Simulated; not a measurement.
## Electric field gradients in BAs

```
B As
1.0
     3.38419    0.00000    0.00000
    -1.69210    2.93080    0.00000
     0.00000    0.00000    5.60037
B As
2 2
Direct
  0.33333 0.66667 0.00084
  0.66667 0.33333 0.50084
  0.33333 0.66667 0.37516
  0.66667 0.33333 0.87516
```

Atom numbers follow the list: B1, B2, As3, As4.

The structure comes from a relaxation in the same program, started in the wurtzite type, and has space group P6_3mc. Whether it is a known phase or the ground state wasn't checked.

Levels of theory: DFT, PBE, all-electron PAW with datasets made for the crystal, scalar-relativistic; DFT, PBE, PAW with the program's default frozen-core files, scalar-relativistic.

For the crystal-made all-electron datasets (AE datasets): a Γ-centred 11×11×6 k mesh, Fermi–Dirac smearing of 0.08 eV, cutoff 240 eV (chosen by the program for this cell), no spin polarisation. PAW takes a cutoff of 420 eV at this cell. The runs share mesh, smearing and spin set-up.

Vzz is the principal value of largest size of the traceless field-gradient tensor, in 10²¹ V/m², and η = (Vxx − Vyy)/Vzz with |Vzz| ≥ |Vyy| ≥ |Vxx|.

```json
{"site": "B1", "site symmetry": "3m.", "Vzz (η), AE datasets": "0.12 (η = 0.00)", "Vzz (η), PAW": "0.12 (η = 0.00)"}
{"site": "As3", "site symmetry": "3m.", "Vzz (η), AE datasets": "1.21 (η = 0.00)", "Vzz (η), PAW": "1.22 (η = 0.00)"}
```

Time and hardware: of two timed runs behind this (inputs of 4 atoms), the shorter needed 24 s of wall time and the longer 48 s, on one thread (processor not recorded). The program was a development build.
